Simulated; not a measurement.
Relaxing HfPt

Level of theory: DFT PBE, scalar-relativistic, plane waves, PAW. Cutoff 420 eV, Γ-centred k mesh, Gaussian smearing, no spin polarisation in the final step.

HfPt was placed on the tungsten carbide structure type (P-6m2, No. 187), with Hf in place of W, Pt in place of C, at a guessed volume.

```
CELL_PARAMETERS angstrom
3.46897 0.00000 0.00000
-1.73449 3.00422 0.00000
0.00000 0.00000 3.38346
ATOMIC_POSITIONS crystal
Hf 0.00000 0.00000 0.00000
Pt 0.66667 0.33333 0.50000
```

Cell and atoms relax at zero pressure; the relaxation can't lower the symmetry of the start. After a coarse first stage the cell is made exact in the group found at 0.06 Å.

Formation energies are uncorrected and refer to the elements' standard structures at the same level.

**Question.** What does it relax into?

**Answer.** It keeps P-6m2 (No. 187). The result has the tungsten carbide structure. Conventional cell: a = 3.729 Å, c = 3.439 Å. Hf is coordinated by 6 Pt at 2.76 Å; around Pt lie 6 Hf at 2.76 Å.

```cif
data_structure
_symmetry_space_group_name_H-M 'P-6m2'
_symmetry_Int_Tables_number 187
_cell_length_a 3.7288
_cell_length_b 3.7288
_cell_length_c 3.4386
_cell_angle_alpha 90.000
_cell_angle_beta 90.000
_cell_angle_gamma 120.000
_cell_volume 41.40
loop_
_atom_site_label
_atom_site_type_symbol
_atom_site_symmetry_multiplicity
_atom_site_Wyckoff_symbol
_atom_site_fract_x
_atom_site_fract_y
_atom_site_fract_z
_atom_site_occupancy
Hf1 Hf 1 a 0.00000 0.00000 0.00000 1
Pt1 Pt 1 f 0.66667 0.33333 0.50000 1
```

**Question.** What are its volume, energy, density and gap?

**Answer.** The volume per atom is 20.70 Å³. The density is 14.98 g/cm³, the energy over the elements is -0.84 eV/atom and the gap on the 18×18×16 mesh is 0 eV (a metal).

The final run used a 18×18×16 mesh on its 2-atom cell and 0.10 eV smearing. The k mesh leaves about 4 meV/atom of noise in metals. Spin–orbit coupling is left out. A structure relaxed within its symmetry needn't be a true minimum.

Cost: 3 runs of about 3.9 core-minutes in all, on Arm Neoverse V1 (shared hosts).